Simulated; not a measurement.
The calculation used DFT PBE, scalar-relativistic, plane waves, PAW. Settings: cutoff 420 eV, Γ-centred meshes spaced at most about 0.3 Å⁻¹, and about 0.25 Å⁻¹ or finer for metals (2π included), Gaussian smearing. No spin polarisation.

Each guess is relaxed in cell and atoms at zero pressure, on a coarse mesh first where it starts far from rest and then on a converged one. The steps can't lower the symmetry of the start, but it can rise. Energies are static (0 K, no zero-point motion).

Two unrelaxed guesses for GaSe₃:

A.

```yaml
crystal:
  lattice:
    - [6.41284, 0.00000, 0.00000]
    - [-3.20642, 5.55369, 0.00000]
    - [0.00000, 0.00000, 5.12256]
  atoms:
    - { symbol: Ga, position: [0.66667, 0.33333, 0.25000] }
    - { symbol: Ga, position: [0.33333, 0.66667, 0.75000] }
    - { symbol: Se, position: [0.32567, 0.16284, 0.75000] }
    - { symbol: Se, position: [0.83716, 0.16284, 0.75000] }
    - { symbol: Se, position: [0.83716, 0.67433, 0.75000] }
    - { symbol: Se, position: [0.67433, 0.83716, 0.25000] }
    - { symbol: Se, position: [0.16284, 0.83716, 0.25000] }
    - { symbol: Se, position: [0.16284, 0.32567, 0.25000] }
```

B.

```yaml
crystal:
  lattice:
    - [-3.24419, 3.24419, 4.63931]
    - [3.24419, -3.24419, 4.63931]
    - [3.24419, 3.24419, -4.63931]
  atoms:
    - { symbol: Ga, position: [0.75000, 0.25000, 0.50000] }
    - { symbol: Ga, position: [0.25000, 0.75000, 0.50000] }
    - { symbol: Se, position: [0.75000, 0.75000, 0.00000] }
    - { symbol: Se, position: [0.25000, 0.25000, 0.00000] }
    - { symbol: Se, position: [0.22014, 0.72014, 0.94027] }
    - { symbol: Se, position: [0.77986, 0.27986, 0.05973] }
    - { symbol: Se, position: [0.72014, 0.77986, 0.50000] }
    - { symbol: Se, position: [0.27986, 0.22014, 0.50000] }
```

Question: Which guess leads to the lower structure, and by how much?

Answer: B ends lower, by 72 meV/atom. A: P6_3/mmc at 22.8 Å³/atom → P6_3/mmc at 22.2 Å³/atom; B: I4/mcm at 24.4 Å³/atom → I4/mcm at 23.0 Å³/atom. Counting Se atoms around Ga (those within 1.25 times the shortest such distance or 1.15 times the sum of covalent radii, 1.27 where that leaves under three), the end of A has Ga 6 and the end of B has Ga 4. End of A. Conventional cell: a = 7.563 Å, c = 3.582 Å. Around Ga lie 6 Se at 2.67 Å; around Se lie 2 Ga at 2.67 Å and 4 Se at 2.99 Å. End of B. Conventional cell: a = 7.744 Å, c = 6.128 Å. Ga has 4 Se at 2.46 Å, 2 Ga at 3.06 Å and 8 Se at 3.87 Å; around Se on a site of symmetry 422 lie 10 Se at 3.06–3.24 Å and 4 Ga at 3.87 Å; Se on a site of symmetry m2m is surrounded by 2 Ga at 2.46 Å and 4 Se at 3.24 Å.

Ends held by symmetry can be saddle points. Neither end is the lowest form computed: that has space group Im-3m (No. 229) and lies 80 meV/atom below the better end. Weakly bound directions are ill-defined at this level, which has no dispersion term (I4/mcm), and this can change margins and order among such cells. Some types were kept out of the candidates beforehand, so the set may lack a known form.
